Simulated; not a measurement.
Theory: DFT PBE, scalar-relativistic, plane waves, PAW. Cutoff 420 eV, Γ-centred meshes of about 0.25 Å⁻¹ or finer for metals and 0.3 Å⁻¹ for insulators (2π included), Gaussian smearing. No spin polarisation.

Temperature and zero-point effects are left out.

Two forms of RuW2 were relaxed alike.

A.

```
CELL_PARAMETERS angstrom
4.41978 0.00000 0.00000
-2.20989 3.82764 0.00000
0.00000 0.00000 2.75348
ATOMIC_POSITIONS crystal
Ru 0.00000 0.00000 0.00000
W 0.66667 0.33333 0.64652
W 0.33333 0.66667 0.35348
```

B.

```
CELL_PARAMETERS angstrom
2.77826 0.00000 0.00000
-1.38913 2.40604 0.00000
0.00000 0.00000 6.96369
ATOMIC_POSITIONS crystal
Ru 0.00000 0.00000 0.00000
W 0.66667 0.33333 0.32202
W 0.33333 0.66667 0.67798
```

**Question.** Which is lower in energy, and by how much?

**Answer.** B is lower, by 26 meV/atom. A has Ru and W ordered on bcc sites, space group P-3m1 (No. 164), 15.5 Å³/atom and no gap on its mesh; B has Ru and W ordered on fcc sites, space group P-3m1 (No. 164), 15.5 Å³/atom and no gap. Counting all near atoms (those within 1.25 times the shortest distance at each site; a plus sign parts nearer from farther groups), A has Ru 8+6, W 8+6 and B has Ru 12, W 12. Even the lower one lies +0.22 eV/atom against the reference forms of the elements (uncorrected), so neither is stable at this level. Both come from trial cells of a structure search, whose lowest cell (P4/nmm, 15.7 Å³/atom) lies 95 meV/atom below the lower of the two.

For metals, differences of a few meV/atom aren't resolved. Spin–orbit coupling, which can matter for W, is left out. Trial moments fell under 0.15 μB along the way in P-3m1; another start might hold them. Cells relaxed within their symmetry can be saddle points. Some candidate types were left out of the draw beforehand, so a known form may be missing.

Wall-clock times, where recorded: PBE single point (2 runs, 3 atoms), 13 to 24 s each; PBE cell relaxation (3 runs, 3 to 6 atoms), 70 s to 4.3 min each. They ran on one thread of Intel Xeon at 2.5 GHz (Skylake/Cascade Lake). Launch command: `dft run input.yaml --threads 1 --pin off --max-ram 2560MiB --backend cpu --events-out ev --progress --plain --runs-dir out`. The times give a sense of scale, and aren't a controlled comparison. The hosts were shared, and the program was a development build.
